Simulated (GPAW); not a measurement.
TiS, 2 atoms in the cell. Symmetry: F-43m, No. 216, cubic system. Conventional cell: a = 5.922 Å, b = 5.922 Å, c = 5.922 Å, α = 90.00°, β = 90.00°, γ = 90.00°. Ti (site symmetry -43m) has 4 S at 2.56 Å as nearest neighbours. S (site symmetry -43m) has 4 Ti at 2.56 Å as nearest neighbours. The cell comes from a database or a generator and needn't be the stable form of this composition.

```yaml
Program: GPAW 26.7.0
Task: single point
Functional: PBE
Potentials_or_basis: GPAW PAW data sets (gpaw-data 1.2.1)
Cutoff: 600 eV
Basis: pw
k_mesh: 6 × 6 × 6
Occupations: gaussian, width 0.05 eV
Spin: collinear spin, ferromagnetic start
Starting_moments: "[1.0, 0.0] μB"
Hubbard_terms: Ti d U = 6 eV
Maxiter: 150
```

Potentials or basis: GPAW PAW data sets (gpaw-data 1.2.1), pw.

Command:

```console
$ OMP_NUM_THREADS=1 python run.py
```

Hardware: 1 thread of Arm Neoverse N1, on a shared host.

Estimate the wall time of this run.

It took 49 s on 1 thread of Arm Neoverse N1 (shared host), peak memory 0.17 GiB. Counts: scf iterations 14, plane waves 1759, bands 19, k points 16.
